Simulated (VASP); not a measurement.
# KI: screened Coulomb integrals of an active space by constrained RPA

KI, molecule in box, 2 atoms in the cell.

| Functional | Screened Coulomb integral, mean over all pairs of target states (eV) | Bare Coulomb integral, mean over all pairs (eV) |
|---|---|---|
| LDA | 3.18 | 7.84 |
| PBE | 3.04 | 7.82 |
| r2SCAN | 4.06 | 7.84 |
| PBE0 | 4.77 | 7.81 |
| HSE06 | 4.11 | 7.82 |

Limits: bands 7 and 8 have equal energies, and equal levels are mixed arbitrarily, so single integrals with them aren't fixed; the molecule sits in a small periodic box, whose images bear on all the integrals, and no larger one was tried.

## Input of the first row

INCAR.step1:
```
  ENCUT = 350
  PREC = Accurate
  ISMEAR = -1
  SIGMA = 0.02
  LASPH = T
  EDIFF = 1E-7
  GGA = CA
  ALGO = Normal
  NELM = 150
  LWAVE = T
  LCHARG = F
```

INCAR.step2, as INCAR.step1 but for:
```
- ALGO = Normal
- NELM = 150
+ ALGO = Exact
+ NELM = 1
+ NBANDS = 128
+ LOPTICS = T
```

INCAR.step3:
```
  ENCUT = 350
  PREC = Accurate
  ISMEAR = -1
  SIGMA = 0.02
  LASPH = T
  GGA = CA
  ALGO = CRPA
  NBANDS = 128
  ENCUTGW = 90
  PRECFOCK = Fast
  LOCALIZED_BASIS = BLOCH
  LWAVE = F
  LCHARG = F
  NCRPA_BANDS = 7 8 9
  NTARGET_STATES = 7 8 9
```

KPOINTS:
```
k-points
0
Gamma
  1 1 1
```

POSCAR:
```
KI
1.0
    5.0000000000      0.0000000000      0.0000000000
    0.0000000000      5.0000000000      0.0000000000
    0.0000000000      0.0000000000      8.0500000000
K I
1 1
Direct
    0.5000000000      0.5000000000      0.3106929300
    0.5000000000      0.5000000000      0.6893070700
```

Commands (each step's output is kept before the next begins):
```
cat potpaw_LDA.64/K_sv_GW/POTCAR potpaw_LDA.64/I_GW/POTCAR > POTCAR
cp INCAR.step1 INCAR
mpirun -np 4 vasp_std > vasp.out
cp INCAR.step2 INCAR
mpirun -np 4 vasp_std > vasp.out
cp INCAR.step3 INCAR
mpirun -np 4 vasp_std > vasp.out
```

Changes of the last row against the first:
```
(all steps)
- GGA = CA
+ GGA = PE
+ LHFCALC = True
+ HFSCREEN = 0.2
- cat potpaw_LDA.64/K_sv_GW/POTCAR potpaw_LDA.64/I_GW/POTCAR > POTCAR
+ cat potpaw_PBE.64/K_sv_GW/POTCAR potpaw_PBE.64/I_GW/POTCAR > POTCAR
```

VASP 6.6.1 took 27 s on 4 cores (Intel Xeon Platinum 8488C (Sapphire Rapids)), a shared host.
